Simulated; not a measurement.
## Computed properties of In2AsN (ordering on zincblende)

All numbers come from a PAW code. The cell comes from a prototype generator: it can be a known phase or a hypothetical one. No magnetic order is allowed.

The cell is In2AsN, ordered on the zincblende lattice (Cm) with 8 atoms a cell; cell and atoms were relaxed with r2SCAN. It is monoclinic, Cm (No. 8); a = 12.912 Å, b = 3.912 Å, c = 6.812 Å, β = 100.8° in the conventional setting, 21.13 Å³ an atom. N is surrounded by 4 In at 2.18–2.25 Å; As is surrounded by 4 In at 2.59–2.63 Å; N is surrounded by 4 In at 2.17–2.26 Å; As is surrounded by 4 In at 2.58–2.63 Å; In is surrounded by 2 N at 2.25 Å and 2 As at 2.60–2.63 Å; In is surrounded by 2 N at 2.21 Å and 2 As at 2.59 Å; In is surrounded by 3 N at 2.18–2.26 Å and 1 As at 2.63 Å; In is surrounded by 1 N at 2.17 Å and 3 As at 2.58–2.61 Å.

```cif
data_structure
_symmetry_space_group_name_H-M 'Cm'
_symmetry_Int_Tables_number 8
_cell_length_a 12.9121
_cell_length_b 3.9122
_cell_length_c 6.8124
_cell_angle_alpha 90.000
_cell_angle_beta 100.823
_cell_angle_gamma 90.000
_cell_volume 338.00
loop_
_atom_site_label
_atom_site_type_symbol
_atom_site_symmetry_multiplicity
_atom_site_Wyckoff_symbol
_atom_site_fract_x
_atom_site_fract_y
_atom_site_fract_z
_atom_site_occupancy
N1 N 2 a 0.49604 0.50000 0.98463 1
As1 As 2 a 0.00382 0.50000 0.51203 1
N2 N 2 a 0.25910 0.00000 0.76779 1
As2 As 2 a 0.24300 0.50000 0.22857 1
In1 In 2 a 0.03849 0.50000 0.14331 1
In2 In 2 a 0.08579 0.00000 0.73780 1
In3 In 2 a 0.32482 0.50000 0.90310 1
In4 In 2 a 0.29895 0.00000 0.47277 1
```

Band edges at fixed r2SCAN geometry:

| level | k mesh | gap (eV) | kind | edges | least direct gap (eV) | rough cost |
| --- | --- | --- | --- | --- | --- | --- |
| PBE | 8×8×4 | none (overlap 0.08) | – | – | – | 100 core-seconds |
| PBE+SOC | 8×8×4 | none (overlap 0.06) | – | – | – | 10 core-minutes |
| r2SCAN | 8×8×4 | none (overlap 0.05) | – | – | – | 2.8 core-minutes |

All runs use a smearing of 0.02 eV.
Wave cutoffs: 420 eV, 500 eV (r2SCAN).
Points off the special ones are mesh points or PBE's searched band edges, reused at the other levels.
Costs come from shared machines and give only the order; PBE's includes the band path. The runs had 4 threads of Arm Neoverse V2 (shared host).

With r2SCAN the bands overlap by 0.05 eV (counted from 1, band 46 peaks at Y₂ and band 47 bottoms out at A–Γ (0.70 of the way from A)): no gap. With PBE+SOC the bands overlap by 0.06 eV (counted from 1, band 92 peaks at Y₂ and band 93 bottoms out at A–Γ (0.70 of the way from A)): no gap.

No level opens a gap, but no hybrid is among them, and semilocal functionals can close a real gap.

Only the levels marked +SOC include spin-orbit coupling.
